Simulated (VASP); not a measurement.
# VASP 6.6.1 run: Li2S

INCAR

```
ISMEAR = -1
NBANDS = 13
ISIF = 2
LCHARG = .FALSE.
NSW = 0
LWAVE = .FALSE.
NELM = 120
ENCUT = 520
LREAL = .FALSE.
SIGMA = 0.02
EDIFF = 1E-7
PREC = Accurate
IBRION = -1
BMIX = 0.0001
AMIX = 0.2
LASPH = .TRUE.
GGA = CA
```

KPOINTS

```
KPOINTS created by Atomic Simulation Environment
0
Gamma
6 6 6
0 0 0
```

POSCAR

```
S  Li
 1.0000000000000000
     0.0107000000000000    2.8576999999999999    2.7835000000000001
     2.8313000000000001    0.0092000000000000    2.7850000000000001
     2.7637000000000000    2.7917000000000001    0.0767000000000000
 S   Li
   1   2
Cartesian
  5.4750603500000006  2.7789314900000002  2.7938317900000000
  1.3818542899999999  1.2601128600000000  1.4344678000000002
  4.2213804599999998  4.3729729099999997  4.1376152700000004
```

The recommended LDA PAW datasets give the neutral cell 12 valence electrons.

Command

```
mpirun -np 1 vasp_std
```

Problem. Predict the outcome of this run.

Solution. It converged. Results: gap between bands v and c on the k mesh 2.68 eV; least direct gap on the k mesh 4.04 eV; pressure 0.6 GPa; largest force 0.76 eV/Å. Band v is the last that the valence electrons fill when counted band by band, and c is the next.

OSZICAR

```
N       E                     dE             d eps       ncg     rms          rms(c)
DAV:   1     0.455400029161E+02    0.45540E+02   -0.54106E+03  2912   0.901E+02
DAV:   2    -0.581488668233E+01   -0.51355E+02   -0.48795E+02  3539   0.193E+02
DAV:   3    -0.131084029364E+02   -0.72935E+01   -0.72384E+01  5655   0.476E+01
DAV:   4    -0.132383347583E+02   -0.12993E+00   -0.12990E+00  3766   0.957E+00
DAV:   5    -0.132408820652E+02   -0.25473E-02   -0.25472E-02  4737   0.107E+00    0.407E+00
DAV:   6    -0.130059023670E+02    0.23498E+00   -0.18873E-01  3597   0.175E+00    0.349E+00
DAV:   7    -0.128903032245E+02    0.11560E+00   -0.36972E-01  3809   0.248E+00    0.254E+00
DAV:   8    -0.128859369714E+02    0.43663E-02   -0.44172E-02  3869   0.112E+00    0.601E-01
DAV:   9    -0.128843203475E+02    0.16166E-02   -0.47744E-03  3895   0.341E-01    0.181E-01
DAV:  10    -0.128843191961E+02    0.11514E-05   -0.28033E-04  4099   0.962E-02    0.101E-01
DAV:  11    -0.128843136262E+02    0.55698E-05   -0.59946E-05  3780   0.521E-02    0.609E-02
DAV:  12    -0.128843119971E+02    0.16292E-05   -0.12821E-05  4542   0.260E-02    0.259E-02
DAV:  13    -0.128843123192E+02   -0.32216E-06   -0.89152E-07  4632   0.651E-03    0.166E-02
DAV:  14    -0.128843122122E+02    0.10703E-06   -0.45345E-07  3532   0.397E-03    0.672E-03
DAV:  15    -0.128843121622E+02    0.49994E-07   -0.79214E-08  2086   0.223E-03
   1 F= -.12884312E+02 E0= -.12884312E+02  d E =-.111908E-13
```

On sound settings LDA gives a gap of 2.68 eV on its mesh and a pressure of 0.6 GPa for the intended cell.

Cost: the VASP run behind this (3 atoms in its input) needed 76 s (wall time) on one MPI rank of Intel Xeon Platinum 8488C. The host was shared, so the time is rough.
